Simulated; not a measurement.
Method: DFT PBE, scalar-relativistic, plane waves, PAW. Settings: cutoff 420 eV, Γ-centred meshes spaced at most about 0.3 Å⁻¹, and about 0.25 Å⁻¹ or finer for metals (2π included), Gaussian smearing. No spin polarisation.

Each guess is relaxed in cell and atoms at zero pressure, on a coarse mesh first where it starts far from rest and then on a converged one. The steps can't lower the symmetry of the start, but it can rise. Energies are static (0 K, no zero-point motion).

Two unrelaxed guesses for Ti2Si3:

A.

```xyz
5
Lattice="4.1791 0.0000 0.0000 0.0000 4.1791 0.0000 0.0000 0.0000 5.2385" Properties=species:S:1:pos:R:3 pbc="T T T"
Ti    0.0000    2.0895    0.8144
Ti    2.0895    0.0000    0.8144
Si    0.0000    0.0000    1.8632
Si    0.0000    2.0895    3.8522
Si    2.0895    0.0000    3.8522
```

B.

```xyz
5
Lattice="3.4936 0.0000 0.0000 0.0000 3.4936 0.0000 0.0000 0.0000 7.1859" Properties=species:S:1:pos:R:3 pbc="T T T"
Ti    0.0000    0.0000    2.1021
Ti    0.0000    0.0000    5.0838
Si    1.7468    0.0000    3.5929
Si    0.0000    1.7468    3.5929
Si    0.0000    0.0000    3.5929
```

Question: Which guess leads to the lower structure, and by how much?

Answer: A ends lower, by 1.07 eV/atom. A: P4mm at 18.3 Å³/atom → P4mm at 18.1 Å³/atom; B: P4/mmm at 17.5 Å³/atom → P4/mmm at 27.9 Å³/atom. Counting Si atoms around Ti (those within 1.25 times the shortest such distance or 1.15 times the sum of covalent radii, 1.27 where that leaves under three; a plus sign parts nearer from farther groups), the end of A has Ti 4 and the end of B has Ti 1+4. The end of A and the end of B both hold Si–Si nets. End of A. Conventional cell: a = 4.116 Å, c = 5.355 Å. Ti is surrounded by 3 Si at 2.53–2.57 Å, 1 Si at 2.79 Å and 4 Ti at 2.91 Å; Si on a site of symmetry 4mm is surrounded by 4 Si at 2.45 Å and 4 Ti at 2.53 Å; around Si on a site of symmetry 2mm lie 2 Si at 2.45 Å, 1 Ti at 2.57 Å, 1 Ti at 2.79 Å and 4 Si at 2.91 Å. End of B. Conventional cell: a = 4.548 Å, c = 6.742 Å. Ti is surrounded by 1 Ti at 1.95 Å, 1 Si at 2.39 Å and 4 Si at 3.30 Å; around Si on a site of symmetry mmm lie 2 Si at 2.27 Å; Si on a site of symmetry 4/mmm is surrounded by 4 Si at 2.27 Å and 2 Ti at 2.39 Å.

Ends held by symmetry can be saddle points. Neither end is the lowest form computed: that has the La2O3 (A sesquioxide) type, space group P-3m1 (No. 164) and lies 0.81 eV/atom below the better end. Even the lowest of the cells shown lies +0.34 eV/atom against the elements. Some structure types and database cells were kept out of the candidates from the start, so a known form may be missing.
